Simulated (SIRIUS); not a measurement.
Crystal: CuO.

```
Cu O
1.0
     2.83633    0.00000    0.00000
    -1.41816    2.45633    0.00000
     0.00000    0.00000    2.76811
Cu O
1 1
Direct
  0.00000 0.00000 0.00000
  0.66667 0.33333 0.50000
```

Measurements of this composition are mostly on another form, of space group No. 15.

Base run:

| Item | Value |
| --- | --- |
| Program | SIRIUS 7.10.0 |
| Functional | PBE |
| Potentials or basis | PseudoDojo 0.4.1 PBE standard (scalar relativistic) |
| Cutoff | 1254 eV |
| Density cutoff | 5016 eV |
| k mesh | 9 × 9 × 8 |
| Occupations | fermi-dirac, width 0.05 eV |
| Spin | no spin polarisation |

Its results: band gap on the k mesh none (metal or under the smearing width); pressure -1.0 GPa.

**Question.** After a change of settings the same cell gave: band gap on the k mesh none (metal or under the smearing width); pressure -9.8 GPa. Which change was it?
A. functional from PBE to revPBE; libxc names from ["XC_GGA_X_PBE", "XC_GGA_C_PBE"] to ["XC_GGA_X_PBE_R", "XC_GGA_C_PBE"]
B. k mesh from 9 × 9 × 8 to 11 × 11 × 10
C. functional from PBE to PBEsol; libxc names from ["XC_GGA_X_PBE", "XC_GGA_C_PBE"] to ["XC_GGA_X_PBE_SOL", "XC_GGA_C_PBE_SOL"]
D. functional from PBE to BLYP; libxc names from ["XC_GGA_X_PBE", "XC_GGA_C_PBE"] to ["XC_GGA_X_B88", "XC_GGA_C_LYP"]

**Answer.** C.

Caveats: an odd number of electrons without spin polarisation forces a metal; a magnetic or distorted state may lie lower; the run has no spin polarisation; semilocal functionals often make such compounds metallic where correlation or magnetic order opens a gap, which also shifts bond lengths; the potentials were made for another functional, which shifts forces and pressure (some runs).

Not every run made on this cell is shown here.

Time and hardware: 11 timed runs behind this (inputs of 2 atoms) took 51 to 67 s of wall time each (median 51 s), on one thread of Arm Neoverse V1 or Arm Neoverse V2. Of these: PBEsol single point, 51 s; BLYP single point, 51 s; revPBE single point, 52 s; PBE single point (2 runs), 51 to 67 s each. Each time covers all that its run computed. The hosts were shared with other jobs.
